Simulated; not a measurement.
**LuSe in the rocksalt structure**

Computed with an electronic-structure code (plane waves, PAW, 500 eV cutoff): r²SCAN, scalar-relativistic, no spin polarisation, 10×10×10 k-mesh, Gaussian smearing of 0.05 eV; PAW files: the program's generated set soft_2.

```xyz
2
Lattice="0.0000 2.8030 2.8030 2.8030 0.0000 2.8030 2.8030 2.8030 0.0000" Properties=species:S:1:pos:R:3 pbc="T T T"
Lu    2.8030    2.8030    2.8030
Se    0.0000    0.0000    0.0000
```

The start was a prototype's sites filled with these elements; the Crystallography Open Database holds the compound in this structure.

The cell is relaxed to zero pressure at this level.

The cell has space group Fm-3m (read at 0.01 Å). In it the stress is 0.00, 0.00, 0.00, 0.00, 0.00, 0.00 GPa and the largest force component 0.000 eV/Å. Each change below starts from this cell, without further relaxation. Stress is in GPa, positive in compression, in the order xx, yy, zz, yz, xz, xy; energies are counted from the cell above and are free energies with the smearing's entropy, which match forces and stress in a metal.

What happens when atom 2 (Se) is moved by 0.02 Å along z?

The energy changes by 1.4 meV per cell, and the force on it along the shift is -0.135 eV/Å (−F/u = 6.77 eV/Å²). Stress: -0.01, -0.01, 0.06, 0.00, 0.00, 0.00.
```tsv
atom	Fx (eV/Å)	Fy	Fz
Lu1	0.000	0.000	0.135
Se2	0.000	0.000	-0.135
```
In a harmonic crystal the energy would rise by −½F·u = ½ × 6.77 × 0.02² eV = 1.4 meV, which matches.

A single strain component, atoms carried along, gave the stress 0.27, 2.38, 0.27, 0.00, 0.00, 0.00. Which component, and about how large?

An engineering strain of -1 % in yy; the energy changes by 3.2 meV per cell.

All atoms and the cell are disturbed at random:
```
CELL_PARAMETERS angstrom
0.01433 2.78105 2.78661
2.76591 0.01503 2.78591
2.80342 2.81786 -0.02248
ATOMIC_POSITIONS crystal
Lu 0.50427 0.51548 0.51744
Se 0.99573 0.98452 0.98256
```
Give the energy change, the stress and the forces.

231.3 meV per cell; stress 7.31, 2.98, 2.03, -0.43, -0.71, -0.91 GPa.
```
atom  Fx (eV/Å)      Fy      Fz
 Lu1     -1.469  -0.861  -0.721
 Se2      1.469   0.861   0.721
```

For elements this heavy, spin–orbit coupling would shift levels and gaps; it isn't included here. The cell is a metal with an odd number of electrons, and spin polarisation wasn't tried.

Time and hardware: 4 timed runs behind this (r2SCAN single point; inputs of 2 atoms) took 7 to 64 s of wall time each, on 2 threads of AMD EPYC 7R43 (Zen 3). Launch command: `dft run input.yaml --threads 2 --pin off --max-ram 3072MiB --backend cpu --events-out ev --progress --plain --runs-dir out`. The hosts were shared, and the program was a development build.
